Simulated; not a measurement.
Computed with DFT PBE, scalar-relativistic, plane waves, PAW. All cells share a 420 eV cutoff and Γ-centred k meshes spaced at most about 0.3 Å⁻¹ (about 0.25 or finer for metals, 2π included). No spin polarisation.

All energies are static (0 K, no zero-point motion).

Question: Order these relaxed structures of Cd3CuO by energy, lowest first, with the energy over the lowest of them.
A.

```
Cd Cu O
1.0
     3.25655    0.00000    0.00000
     0.00000    3.25655    0.00000
     0.00000    0.00000    8.21730
Cd Cu O
3 1 1
Cartesian
  1.6283 1.6283 5.6673
  1.6283 1.6283 2.5500
  0.0000 0.0000 0.0000
  0.0000 0.0000 4.1087
  1.6283 1.6283 0.0000
```

B.

```
Cd Cu O
1.0
     5.09616    0.00000    0.00000
     0.00000    5.09616    0.00000
     0.00000    0.00000    3.66172
Cd Cu O
3 1 1
Direct
  0.50000 0.50000 0.50000
  0.50000 0.00000 0.00000
  0.00000 0.50000 0.00000
  0.00000 0.00000 0.50000
  0.00000 0.00000 0.00000
```

C.

```
Cd Cu O
1.0
     3.13960    0.00000    0.00000
     0.00000    3.13960    0.00000
     0.00000    0.00000    8.69727
Cd Cu O
3 1 1
Direct
  0.50000 0.50000 0.41578
  0.00000 0.00000 0.06585
  0.00000 0.00000 0.66378
  0.50000 0.50000 0.85377
  0.50000 0.50000 0.16101
```

Answer: A (0 meV/atom), C (12 meV/atom), B (112 meV/atom). Forms: A P4/mmm; C P4mm; B P4/mmm. Counting Cd or Cu atoms around O (for each partner element, those within 1.25 times its shortest distance or 1.15 times the sum of covalent radii, where it is the nearest in units of that sum or under 1.3; a plus sign parts groups by distance over the sum of covalent radii): A has O 6; C has O 5; B has O 2+4. All come from invented guesses.

For metals, differences of a few meV/atom aren't resolved. A magnetic state wasn't ruled out in cells without spin, among them P4/mmm at 17.4 Å³/atom, P4mm, P4/mmm at 19.0 Å³/atom. No Hubbard U is applied to the 3d shell of Cu. Cells relaxed within their symmetry can be saddle points. Some structure types and database cells were kept out of the candidates from the start, so a known form may be missing.
